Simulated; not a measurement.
# LaMg: energy above zero pressure cell and pressure against volume per atom

Results calculated with an electronic-structure code, not measured. Plane-wave density functional theory, PAW datasets, Gaussian smearing 0.05 eV: one cell with all forces under 0.002 eV/angstrom; stress (xx yy zz yz xz xy) and pressure positive in compression; spin moments; energy counted from the lowest of this functional's runs near zero pressure.

Cell of the first row (space group Pm-3m, No. 221):
```
cell vectors (Å)
   3.8322     0.0000     0.0000
   0.0000     3.8322     0.0000
   0.0000     0.0000     3.8322
atoms (fractions of the cell vectors)
La  0.00000  0.00000  0.00000
Mg  0.50000  0.50000  0.50000
```

Settings of every row: functional revPBE; exact exchange fraction 0; fraction rule fixed; exchange screening 0 Å⁻¹; dispersion D3(BJ); spin treatment none; moment partition spheres; spin axis none; wave cutoff 420 eV; k mesh 8x8x8; SCF start atoms; lower state search light; symmetry use detected.

Atom first moment, atom hubbard u: 0 on all atoms.

Limits: no spin-orbit coupling, which matters for these elements.

```
row  volume per atom (Å³)  energy above zero pressure cell (meV per atom)  pressure (GPa)  dispersion energy (meV per atom)
  1                 28.14                                            4.99            1.51                            -656.8
  2                28.726                                            1.08            0.69                            -643.2
  3                29.312                                               0           -0.05                            -630.2
  4                29.898                                               ?               ?                                 ?
  5                30.484                                            5.41           -1.36                            -605.9
  6                30.748                                            7.89           -1.62                            -600.8
  7                31.167                                           12.71           -2.02                            -592.7
```

Question: what energy above zero pressure cell and pressure should row 4 give?

Worked fit of energy above zero pressure cell. Take u = (V_r/V)^(2/3) − 1 with V_r = 29.898 Å³ an atom, which is twice the finite (Eulerian) strain; such expansions in the strain, on which the Birch-Murnaghan equation of state is built, carry the rest volume and the bulk modulus. The shown rows have u = 0.04123, 0.02702, 0.01328, -0.01286, -0.01852, -0.02733. Least squares give energy above zero pressure cell = 1.509 − 209.52 × u + 7248.8 × u² − 2899 × u³ meV per atom; a parabola predicts inner rows, each left out in turn, worse (root mean square 0.037 against 0.0053 meV per atom). All shown rows lie on it to the printed digit. Its lowest point lies at u = 0.0146, or V = 29.26 Å³ an atom, and the curvature there gives the bulk modulus at fixed shape and fractions, B = (4/9)(1 + u)² E″(u)/V = 35.7 GPa. The withheld row has u = 0, so the fit gives 1.509 − 209.52 × (0) + 7248.8 × (0)² − 2899 × (0)³ = 1.51 meV per atom.

The calculation gave 1.51 meV per atom. The fit meets it to the printed digit.

Worked fit of pressure. Take u = (V_r/V)^(2/3) − 1 with V_r = 29.898 Å³ an atom, which is twice the finite (Eulerian) strain; such expansions in the strain, on which the Birch-Murnaghan equation of state is built, carry the rest volume and the bulk modulus. The shown rows have u = 0.04123, 0.02702, 0.01328, -0.01286, -0.01852, -0.02733. Least squares give pressure = −0.735 + 49.94 × u + 108.1 × u² GPa; a straight line predicts inner rows, each left out in turn, worse (root mean square 0.047 against 0.0042 GPa). All shown rows lie on it to the printed digit. The pressure vanishes at u = 0.0143, or V = 29.27 Å³ an atom, and there the bulk modulus at fixed shape and fractions is B = −V dP/dV = (2/3)(1 + u) dP/du = 35.9 GPa. The withheld row has u = 0, so the fit gives −0.735 + 49.94 × (0) + 108.1 × (0)² = -0.73 GPa.

The calculation gave -0.73 GPa. The fit meets it to the printed digit.

The other values of row 4: dispersion energy -617.8 meV per atom.

Cost: 7 timed runs behind this (inputs of 2 atoms) needed 0.75 to 0.81 s of wall time each (median 0.78 s), on 4 threads of Arm Neoverse V1. Launch command: `dft run input.yaml --threads 4 --pin off --max-ram 6144MiB --backend cpu --events-out ev --progress --plain --runs-dir out`. The hosts were shared with other jobs. The program was a development build.
